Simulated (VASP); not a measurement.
Input of a VASP 6.6.1 run:

INCAR

```
ALGO = Normal
AMIX = 0.2
AMIX_MAG = 0.8
BMIX = 1E-4
BMIX_MAG = 1E-4
EDIFF = 1E-6
EDIFFG = -0.01
ENCUT = 600
GGA = PE
IBRION = 2
ISIF = 3
ISMEAR = 0
ISPIN = 2
KPAR = 4
LASPH = True
LATTICE_CONSTRAINTS = .TRUE. .TRUE. .FALSE.
LCHARG = False
LMAXMIX = 4
LORBIT = 11
LREAL = False
LWAVE = False
MAGMOM = 1 0 0
NELM = 150
NSW = 90
PREC = Accurate
SIGMA = 0.03
```

KPOINTS

```
k-points
0
Gamma
  12 12 1
```

The input POSCAR:

```
MoSeS
1.0
    3.4394182400      0.0000000000      0.0000000000
   -1.7197091200      2.9786235700      0.0000000000
    0.0000000000      0.0000000000     21.2290008000
Mo S Se
1 1 1
Direct
    0.0000000000      0.0000000000      0.5000000000
    0.3333333300      0.6666666700      0.5760516400
    0.3333333300      0.6666666700      0.4239483600
```

Potentials or basis: VASP PAW PBE potentials, release 64 (Mo_sv, S, Se).

Launch:

```bash
$ cat potpaw_PBE.64/Mo_sv/POTCAR potpaw_PBE.64/S/POTCAR potpaw_PBE.64/Se/POTCAR > POTCAR
$ mpirun -np 4 vasp_std > vasp.out
```

**Question.** Predict the relaxed volume.

**Answer.** 64.82 Å³/atom.

**Question.** Estimate the space group after relaxing (to 0.05 Å).

**Answer.** P3m1 (No. 156).

Final structure:
```cif
data_structure
_symmetry_space_group_name_H-M 'P 1'
_symmetry_Int_Tables_number 1
_cell_length_a 3.2524
_cell_length_b 3.2524
_cell_length_c 21.2290
_cell_angle_alpha 90.000
_cell_angle_beta 90.000
_cell_angle_gamma 120.000
_cell_volume 194.47
loop_
_atom_site_label
_atom_site_type_symbol
_atom_site_fract_x
_atom_site_fract_y
_atom_site_fract_z
_atom_site_occupancy
Mo1 Mo 0.00000 0.00000 0.50281 1
S1 S 0.33333 0.66667 0.57475 1
Se1 Se 0.33333 0.66667 0.42244 1
```

The PBE cell relaxation behind this (3 atoms in its input) took 12 min (wall time) on 4 MPI ranks of Intel Xeon Platinum 8175M (Skylake/Cascade Lake). The host was shared, so the time is rough.
